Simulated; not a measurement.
The calculation used DFT PBE, scalar-relativistic, plane waves, PAW. Settings: cutoff 420 eV, Γ-centred meshes spaced at most about 0.3 Å⁻¹, and about 0.25 Å⁻¹ or finer for metals (2π included), Gaussian smearing. No spin polarisation.

These are static total energies at zero pressure.

Compare these two cells of Zr₃SiF₂, each relaxed at this level.

1.

```
CELL_PARAMETERS angstrom
4.12136 0.00000 0.00000
-2.06068 3.56920 0.00000
0.00000 0.00000 6.95673
ATOMIC_POSITIONS crystal
Zr 0.33333 0.66667 0.66219
Zr 0.66667 0.33333 0.33781
Zr 0.00000 0.00000 0.00000
Si 0.00000 0.00000 0.50000
F 0.33333 0.66667 0.98111
F 0.66667 0.33333 0.01889
```

2.

```
CELL_PARAMETERS angstrom
6.38333 0.00000 0.00000
-3.19167 5.52813 0.00000
0.00000 0.00000 7.78467
ATOMIC_POSITIONS crystal
Zr 0.16152 0.32304 0.75000
Zr 0.67696 0.83848 0.75000
Zr 0.16152 0.83848 0.75000
Zr 0.83848 0.67696 0.25000
Zr 0.32304 0.16152 0.25000
Zr 0.83848 0.16152 0.25000
Si 0.00000 0.00000 0.00000
Si 0.00000 0.00000 0.50000
F 0.66667 0.33333 0.08793
F 0.33333 0.66667 0.91207
F 0.33333 0.66667 0.58793
F 0.66667 0.33333 0.41207
```

**Question.** Which is lower in energy, and by how much?

**Answer.** Cell 1 is lower, by 0.39 eV/atom. Cell 1 has space group P-3m1 (No. 164), 17.1 Å³/atom and no gap on its mesh; cell 2 has space group P6_3/mmc (No. 194), 22.9 Å³/atom and no gap. The shortest distance is 2.22 Å (Zr–F) in cell 1 and 2.28 Å (Zr–F) in cell 2. The denser one is the lower, and pressure would at first widen the difference. In cell 1, Zr on a site of symmetry 3m has 1 F at 2.22 Å and 3 Si at 2.63 Å; Si has 6 Zr at 2.63 Å; F is surrounded by 1 Zr at 2.22 Å, 3 Zr at 2.38 Å and 3 F at 2.39 Å; 1 more site not described. In cell 2, Zr has 2 F at 2.28 Å, 2 Si at 2.64 Å and 2 Zr at 3.09 Å; Si has 6 Zr at 2.64 Å; F is surrounded by 3 Zr at 2.28 Å and 1 F at 2.52 Å. Both come from invented guesses.

Cells relaxed within their symmetry can be saddle points.
